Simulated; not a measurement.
# Structure optimisation: niobium, dhcp

Theory: DFT, r2SCAN, plane waves (500 eV) with PAW, scalar-relativistic. The PAW files were generated under PBE, with cores re-solved for the functional.

k-point mesh 12×12×4, Fermi-Dirac smearing 0.1 eV, no spin polarisation. Cell and atoms relax.

Starting structure:

```yaml
crystal:
  lattice:
    - [2.94032, 0.00000, 0.00000]
    - [-1.47016, 2.54639, 0.00000]
    - [0.00000, 0.00000, 9.60308]
  atoms:
    - { symbol: Nb, position: [0.00000, 0.00000, 0.00000] }
    - { symbol: Nb, position: [0.00000, 0.00000, 0.50000] }
    - { symbol: Nb, position: [0.33333, 0.66667, 0.25000] }
    - { symbol: Nb, position: [0.66667, 0.33333, 0.75000] }
```

What cell does the relaxation end in?

P6_3/mmc with a = 2.859 Å, c = 10.497 Å (c/a = 3.672); 18.58 Å³ per atom against 17.98 at the start (3.4 %).

How much energy does the relaxation gain?

53.1 meV per atom.

Path of the relaxation (the plane waves are chosen anew near the end, which can shift the energy a little):

```json
{"step": "0", "E − E(final) (meV/atom)": "53.12", "V (Å³/atom)": "17.975", "P (GPa)": "6.65", "max force (eV/Å)": "0.000"}
{"step": "1", "E − E(final) (meV/atom)": "32.76", "V (Å³/atom)": "18.575", "P (GPa)": "0.66", "max force (eV/Å)": "0.000"}
{"step": "2", "E − E(final) (meV/atom)": "22.10", "V (Å³/atom)": "18.736", "P (GPa)": "-0.97", "max force (eV/Å)": "0.000"}
{"step": "3", "E − E(final) (meV/atom)": "4.08", "V (Å³/atom)": "18.767", "P (GPa)": "-1.62", "max force (eV/Å)": "0.000"}
{"step": "4", "E − E(final) (meV/atom)": "0.58", "V (Å³/atom)": "18.590", "P (GPa)": "-0.09", "max force (eV/Å)": "0.000"}
{"step": "5", "E − E(final) (meV/atom)": "0.57", "V (Å³/atom)": "18.579", "P (GPa)": "0.00", "max force (eV/Å)": "0.000"}
{"step": "6", "E − E(final) (meV/atom)": "0.00", "V (Å³/atom)": "18.579", "P (GPa)": "0.00", "max force (eV/Å)": "0.000"}
```

The r2SCAN relaxation behind this (4 atoms in its input) needed 3 min of wall time on one thread of Intel Xeon Platinum 8259CL (Skylake/Cascade Lake). Launch command: `dft run input.yaml --threads 1 --pin off --max-ram 3584MiB --backend cpu --events-out ev --progress --plain --runs-dir out`. The host was shared, so the time is rough. The program was a development build.
